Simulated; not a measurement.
Below is a relaxed structure of PdRhC6N6. The cell was found from a structure generator's guess, not taken from experiment.

Computed with an electronic-structure code, DFT PBE, scalar-relativistic, plane waves, PAW. Cutoff 420 eV, Γ-centred mesh, Gaussian smearing, collinear spin.

```cif
data_structure
_symmetry_space_group_name_H-M 'P 1'
_symmetry_Int_Tables_number 1
_cell_length_a 7.4041
_cell_length_b 7.4041
_cell_length_c 7.4041
_cell_angle_alpha 60.000
_cell_angle_beta 60.000
_cell_angle_gamma 60.000
_cell_volume 287.02
loop_
_atom_site_label
_atom_site_type_symbol
_atom_site_fract_x
_atom_site_fract_y
_atom_site_fract_z
_atom_site_occupancy
Pd1 Pd 0.50000 0.50000 0.50000 1
Rh1 Rh 0.00000 0.00000 0.00000 1
C1 C 0.80834 0.19166 0.19166 1
C2 C 0.19166 0.80834 0.19166 1
C3 C 0.19166 0.19166 0.80834 1
C4 C 0.19166 0.80834 0.80834 1
C5 C 0.80834 0.19166 0.80834 1
C6 C 0.80834 0.80834 0.19166 1
N1 N 0.69732 0.30268 0.30268 1
N2 N 0.30268 0.69732 0.30268 1
N3 N 0.30268 0.30268 0.69732 1
N4 N 0.30268 0.69732 0.69732 1
N5 N 0.69732 0.30268 0.69732 1
N6 N 0.69732 0.69732 0.30268 1
```

Energies over the elements count from the elements' standard structures at the same level (N₂ as a molecule), with no fitted energy shifts.

(1) What space group does it have?

(2) How far does it lie from the elements in energy?

(3) Is it a metal?

(4) Which magnetic moments does it keep?

(5) From what recipe could a structure generator have reached it?

Answers

(1) Fm-3m (No. 225). Conventional cell: a = 10.471 Å. Around Pd lie 6 N at 2.07 Å; around Rh lie 6 C at 2.01 Å; around C lie 1 N at 1.16 Å and 1 Rh at 2.01 Å; N has 1 C at 1.16 Å and 1 Pd at 2.07 Å.

(2) +0.48 eV/atom. It can't be a ground state, since the elements alone are lower.

(3) Yes, bands cross the Fermi level on the 6×6×6 mesh.

(4) 0.07 μB per atom net, the space between the atoms included; by site: Pd 0.6 μB.

(5) One such recipe: cyanide-bridged rock-salt net of two metals, 0 guest cations a cell (Fm-3m, No. 225). Other recipes can lead to the same cell.

The last run used collinear spin, a 6×6×6 mesh for its 14-atom cell and Gaussian smearing of 0.10 eV. The reference form of C is held partly by dispersion forces, which this level lacks. Another magnetic order may lie lower. A structure relaxed within its symmetry needn't be a true minimum.

Wall time of the runs with 14 atoms in the input, where recorded: PBE single point, 27 s; PBE cell relaxation (2 runs), 98 s to 2.4 min each. They ran on one thread of Arm Neoverse V2. Launch command: `dft run input.yaml --threads 1 --pin off --max-ram 2560MiB --backend cpu --events-out ev --progress --plain --runs-dir out`. The times give a sense of scale, and aren't a controlled comparison. The hosts were shared with other jobs. The program was a development build.
